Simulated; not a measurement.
**YSi2Ru2, relaxation**

Input:

```yaml
crystal:
  lattice:
    - [0.0, 3.978757, 0.0]
    - [3.978757, 0.0, 0.0]
    - [1.989379, 1.989379, -5.301461]
  atoms:
    - { symbol: Si, position: [0.375, 0.375, 0.25] }
    - { symbol: Si, position: [0.625, 0.625, 0.75] }
    - { symbol: Ru, position: [0.75, 0.25, 0.5], spin: 2, spin_axis: [0.33147, 0.33147, -0.88332] }
    - { symbol: Ru, position: [0.25, 0.75, 0.5], spin: 2, spin_axis: [0.33147, 0.33147, -0.88332] }
    - { symbol: "Y", position: [0.0, 0.0, 0.0] }
  symmetry: { tolerance: 0.0003 }
kpoints:
  mp_grid: { grid: [5, 5, 5], shift: [0, 0, 0] }
magnetization:
  noncollinear: true
  spin_orbit: true
scf:
  occupations: { method: fermi_dirac }
  lower_state_search: "off"
hamiltonian:
  pseudopotentials: { kind: paw_fr }
  xc: pbe
basis:
  ecutwfc: 420
  fft_grid_basis: typed
relax:
  max_steps: 80
  cell: { p_target: 0.0 }
  f_tol: 0.03
output:
  forces: true
  stress: true
  eigenvalues: true
  bader: true
  populations: true
  elf: true
  write_potential: true
  volumetric_format: npy
  dos:
    e_range: [-12, 8]
    de: 0.05
    projected: { site_lists: { Ru: [Ru], Si: [Si], "Y": ["Y"] } }
    method: { smearing: { sigma: 0.1, scheme: gaussian } }
  write_density: true
checkpoint:
  read: saved_state
```

Run with:

```bash
dft run input.yaml --threads 2 --pin off --max-ram 3584MiB --backend cpu --events-out ev --progress --plain --runs-dir out
```

Origin of the cell: a known structure type with other elements, at an estimated volume, so it need not be a known compound.

The smearing width isn't typed, so it takes its default of 0.1 eV.

The saved state is a converged single point of the same cell.

Steps («new basis» is an SCF on plane waves selected anew at the same cell):

```
step  ΔF (meV/atom)  max force component (eV/Å)  P (GPa)  volume (Å³)  SCF iterations   step was
   1            0.0                       0.161     0.68        83.92              12   accepted
   2          -70.8                       0.330    -1.45        84.43               8   accepted
   3          -92.0                       0.255     0.73        82.99               8   accepted
   4          -93.2                       0.046    -0.47        83.86               7   accepted
   5          -93.3                       0.012    -0.08        83.69               6   accepted
   6          -93.3                       0.000     0.00        83.65               5   accepted
   7          -93.4                       0.001     0.02        83.65               6  new basis
```

Step 1, with forces in eV/Å:

```xyz
5
Lattice="0.000 3.979 0.000 3.979 0.000 0.000 1.989 1.989 -5.301" Properties=species:S:1:pos:R:3:forces:R:3 pbc="T T T" step=1
Si    1.989    1.989   -1.325    0.000    0.000   -0.161
Si    3.979    3.979   -3.976    0.000    0.000    0.161
Ru    1.989    3.979   -2.651    0.000    0.000    0.000
Ru    3.979    1.989   -2.651    0.000    0.000    0.000
Y     0.000    0.000    0.000    0.000    0.000    0.000
```

Step 2, with forces in eV/Å:

```xyz
5
Lattice="0.000 4.091 0.000 4.091 0.000 0.000 2.046 2.046 -5.043" Properties=species:S:1:pos:R:3:forces:R:3 pbc="T T T" step=2
Si    2.046    2.046   -1.280    0.000    0.000   -0.330
Si    4.091    4.091   -3.763    0.000    0.000    0.330
Ru    2.046    4.091   -2.522    0.000    0.000    0.000
Ru    4.091    2.046   -2.522    0.000    0.000    0.000
Y     0.000    0.000    0.000    0.000    0.000    0.000
```

Step 3, with forces in eV/Å:

```xyz
5
Lattice="0.000 4.165 0.000 4.165 0.000 0.000 2.082 2.082 -4.785" Properties=species:S:1:pos:R:3:forces:R:3 pbc="T T T" step=3
Si    2.082    2.082   -1.236    0.000    0.000   -0.255
Si    4.165    4.165   -3.549    0.000    0.000    0.255
Ru    2.082    4.165   -2.392    0.000    0.000    0.000
Ru    4.165    2.082   -2.392    0.000    0.000    0.000
Y     0.000    0.000    0.000    0.000    0.000    0.000
```

Step 4, with forces in eV/Å:

```xyz
5
Lattice="0.000 4.174 0.000 4.174 0.000 0.000 2.087 2.087 -4.813" Properties=species:S:1:pos:R:3:forces:R:3 pbc="T T T" step=4
Si    2.087    2.087   -1.260    0.000    0.000   -0.046
Si    4.174    4.174   -3.553    0.000    0.000    0.046
Ru    2.087    4.174   -2.407    0.000    0.000    0.000
Ru    4.174    2.087   -2.407    0.000    0.000    0.000
Y     0.000    0.000    0.000    0.000    0.000    0.000
```

Step 7, with forces in eV/Å:

```xyz
5
Lattice="0.000 4.171 0.000 4.171 0.000 0.000 2.085 2.085 -4.809" Properties=species:S:1:pos:R:3:forces:R:3 pbc="T T T" step=7
Si    2.085    2.085   -1.261    0.000    0.000   -0.001
Si    4.171    4.171   -3.548    0.000    0.000    0.001
Ru    2.085    4.171   -2.404    0.000    0.000    0.000
Ru    4.171    2.085   -2.404    0.000    0.000    0.000
Y     0.000    0.000    0.000    0.000    0.000    0.000
```

```
Free energy lowered by                                                                 : 93.4 meV/atom
Volume change                                                                          : -0.32 %
Final pressure                                                                         : 0.02 GPa
Relaxation steps listed                                                                : 7
Formation energy (elements under the same functional, gases as molecules, uncorrected) : -0.903 eV/atom
```

Caveats: a starting moment was lost; no moments, though an odd count or open d shells may carry them; the k mesh is coarse if the cell is a metal; the relaxation held the start's symmetry, so the end may be a saddle point.

Time: 6.1 min on 2 threads of Arm Neoverse V1, with other jobs on the host, peak memory 0.88 GiB, from a saved density.
